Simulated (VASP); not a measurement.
Set up this calculation in VASP 6.6.1, as the native input.

- Task: density of states
- Functional: LDA
- Potentials or basis: VASP PAW LDA potentials, release 64 (Fe)
- Cutoff: 520 eV
- k mesh: 8 × 8 × 1
- Occupations: fermi-dirac, width 0.05 eV
- Spin: collinear spin, ferromagnetic start
- Starting moments: [3.0] μB
- Hubbard terms: Fe d U = 8 eV
- Dipole correction: yes
- k mesh for the DOS: 12 × 12 × 1
- Occupations for the DOS: tetrahedron
- Further INCAR settings: ALGO = Normal; EDIFF = 1e-06; NBANDS = 14

Fe, a sheet with vacuum:

```xyz
1
Lattice="2.3112 0.0000 0.0000 0.0000 2.3112 0.0000 0.0000 0.0000 23.8000" Properties=species:S:1:pos:R:3 pbc="T T T"
Fe    0.0000    0.0000    7.0001
```

The cell was built by a generator and needn't be a form met in nature.

These files were run (other wordings do the same):

POSCAR

```
Fe
1.0
    2.3111900000      0.0000000000      0.0000000000
    0.0000000000      2.3111900000      0.0000000000
    0.0000000000      0.0000000000     23.8000000000
Fe
1
Direct
    0.0000000000      0.0000000000      0.2941200000
```

INCAR.step1

```
PREC = Accurate
ENCUT = 520
EDIFF = 1E-6
ISMEAR = -1
SIGMA = 0.05
LREAL = False
LASPH = True
NELM = 120
ALGO = Normal
ISIF = 2
LWAVE = False
LCHARG = True
ISPIN = 2
MAGMOM = 3
LMAXMIX = 4
LDAU = True
LDAUTYPE = 2
LDAUL = 2
LDAUU = 8
LDAUJ = 0
LDAUPRINT = 1
LDIPOL = True
IDIPOL = 3
DIPOL = 0.5 0.5 0.294
GGA = CA
NBANDS = 14
```

KPOINTS.step1

```
regular mesh
0
Gamma
  8 8 1
```

INCAR.step2

```
PREC = Accurate
ENCUT = 520
EDIFF = 1E-6
ISMEAR = -5
SIGMA = 0.05
LREAL = False
LASPH = True
NELM = 120
ALGO = Normal
ISIF = 2
LWAVE = False
LCHARG = False
ISPIN = 2
MAGMOM = 3
LORBIT = 11
LMAXMIX = 4
LDAU = True
LDAUTYPE = 2
LDAUL = 2
LDAUU = 8
LDAUJ = 0
LDAUPRINT = 1
LDIPOL = True
IDIPOL = 3
DIPOL = 0.5 0.5 0.294
GGA = CA
NBANDS = 14
NEDOS = 2001
ICHARG = 11
```

KPOINTS.step2

```
regular mesh
0
Gamma
  12 12 1
```

Potentials or basis: VASP PAW LDA potentials, release 64 (Fe).

Launch:

```bash
$ cat potpaw_LDA.64/Fe/POTCAR > POTCAR
$ cp INCAR.step1 INCAR
$ cp KPOINTS.step1 KPOINTS
$ mpirun -np 1 vasp_std > vasp.out
$ cp INCAR.step2 INCAR
$ cp KPOINTS.step2 KPOINTS
$ mpirun -np 1 vasp_std > vasp.out
```

It gave:

* Net moment: 3.73 μB per cell
* Site moments: Fe +3.60 μB
* Valence electrons inside the program's atomic spheres: Fe 7.11

Caveat: the U is typed as a test and isn't derived for this compound.

Wall time 2.1 min on 1 thread of Intel(R) Xeon(R) Platinum 8488C (Sapphire Rapids) (shared host), peak memory 0.23 GiB.
